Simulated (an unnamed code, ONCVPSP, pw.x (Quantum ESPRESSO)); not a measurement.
**From atom to crystal: ONCV potential for Ra (Z = 88)**

Ra (Z = 88), optimised norm-conserving Vanderbilt (ONCV), made with ONCVPSP 4.0.1.1 (patched build) (PBE, scalar-relativistic). Core [Xe] 4f14 5d10, reference 6s2 6p6 6d1 7s1. Waves: 6s+7s: rc 3.25 bohr, ncon 3, nbas 6, qcut 4.7 1/bohr, 2 projectors; 6p: rc 2.90 bohr, ncon 4, nbas 8, qcut 5.6 1/bohr, 1 projector; 6d: rc 4.00 bohr, ncon 4, nbas 8, qcut 2.7 1/bohr, 2 projectors, debl 3.9 Ha. Local part: polynomial inside 2.70 bohr (lpopt 5, dvloc0 3 Ha). Core correction: none.

Atomic tests: cutoffs needed: 8.0 Ha and 10 Ha (the cutoffs (Ha) at which the residual kinetic energy of the hardest occupied pseudo-wave falls to 1 and 0.1 mHa per electron); ghost test: no bound ghost flagged; GHOST(+) flagged for d at 105.9 eV; configuration tests: 1 of 4 tests not solved or not reliable.

Crystal test: bcc Ra in pw.x 7.5, no spin, 9³ k-points, Fermi–Dirac smearing 0.01 Ry, cutoffs 35/140 Ry. The reference is all-electron LAPW (unnamed code) with the same functional, mesh and smearing; V0 and B0 come from Birch–Murnaghan fits to the pressures at five volumes. Errors are pseudo minus all-electron; Δ is the rms difference of the E(V) curves that follow from these fits, minima aligned, over ±6 % about the mean V0. Mesh and smearing are coarse, so the numbers serve the comparison and aren't converged zero-temperature values; the lattice is a test structure that the element need not adopt.

```
V (Å³/atom)  P all-electron (GPa)  P pseudo (GPa)
     64.820                  0.81            1.75
     66.526                  0.56            1.41
     68.232                  0.34            1.10
     69.938                  0.13            0.83
     71.644                 -0.05            0.58
```

All-electron: a0 = 5.221 Å (V0 = 71.15 Å³/atom), B0 = 7.5 GPa.

Pseudopotential: mean pressure error (GPa): +0.77. The pressure does not cross zero within the volumes sampled, so no fit is given. This is a poor potential for the solid. Atomic configuration tests: 1 of 4 tests not solved or not reliable.

Task: At the middle volume, how do free energy and pressure move when the wave cutoff is lowered (ecutrho kept at four times it)?

Result:

```
cutoff (Ry)  shift of F (meV/atom)  shift of P (GPa)
         16                 +160.0             -1.81
         21                  +11.4             -0.22
         28                   +0.1             -0.00
```

Input at the middle volume:

```
&control
  calculation='scf', prefix='x', pseudo_dir='./', outdir='./tmp', tstress=.true., disk_io='none'
/
&system
  ibrav=0, nat=1, ntyp=1, ecutwfc=35, ecutrho=140, nbnd=12,
  occupations='smearing', smearing='fd', degauss=0.01
/
&electrons
  conv_thr=1e-09, mixing_beta=0.4, electron_maxstep=70
/
ATOMIC_SPECIES
Ra 1.0 Ra.UPF
CELL_PARAMETERS angstrom
  -2.57420247 2.57420247 2.57420247
  2.57420247 -2.57420247 2.57420247
  2.57420247 2.57420247 -2.57420247
ATOMIC_POSITIONS crystal
Ra 0.0000 0.0000 0.0000
K_POINTS automatic
9 9 9 0 0 0
```

```bash
pw.x < Ra.scf.in > Ra.scf.out
```

Lines of the output:

```
Message from routine setup:
     using ibrav=0 with symmetry is DISCOURAGED, use correct ibrav instead
     lattice parameter (alat)  =       8.4256  a.u.
     unit-cell volume          =     460.4524 (a.u.)^3
     number of electrons       =        10.00
     number of Kohn-Sham states=           12
     kinetic-energy cutoff     =      35.0000  Ry
     charge density cutoff     =     140.0000  Ry
     scf convergence threshold =      1.0E-09
     Exchange-correlation= PBE
     number of k points=    35  Fermi-Dirac smearing, width (Ry)=  0.0100
     iteration #  1     ecut=    35.00 Ry     beta= 0.40
     total energy              =     -48.73159960 Ry
     estimated scf accuracy    <       0.00669219 Ry
     iteration #  2     ecut=    35.00 Ry     beta= 0.40
     total energy              =     -48.73150983 Ry
     estimated scf accuracy    <       0.00164666 Ry
     iteration #  3     ecut=    35.00 Ry     beta= 0.40
     total energy              =     -48.73169552 Ry
     estimated scf accuracy    <       0.00009271 Ry
     iteration #  4     ecut=    35.00 Ry     beta= 0.40
     total energy              =     -48.73170133 Ry
     estimated scf accuracy    <       0.00000070 Ry
     iteration #  5     ecut=    35.00 Ry     beta= 0.40
     total energy              =     -48.73170147 Ry
     estimated scf accuracy    <       0.00000014 Ry
     iteration #  6     ecut=    35.00 Ry     beta= 0.40
     total energy              =     -48.73170147 Ry
     estimated scf accuracy    <          1.3E-09 Ry
     iteration #  7     ecut=    35.00 Ry     beta= 0.40
     the Fermi energy is     6.2067 ev
!    total energy              =     -48.73170147 Ry
     estimated scf accuracy    <          7.4E-10 Ry
     smearing contrib. (-TS)   =      -0.00519218 Ry
     The total energy is F=E-TS. E is the sum of the following terms:
     one-electron contribution =     -12.13690105 Ry
     hartree contribution      =       7.67152164 Ry
     xc contribution           =      -6.85538126 Ry
     ewald contribution        =     -37.40574863 Ry
     convergence has been achieved in   7 iterations
          total   stress  (Ry/bohr**3)                   (kbar)     P=       11.00
     Message from routine punch:
     Nothing written, as per user request (disk_io='none')
```

The run at the middle volume (35 k-points, 7 iterations) took about 5.2 s on one core of a shared host (Neoverse-V1, 64 threads, 503 GiB, load 42).
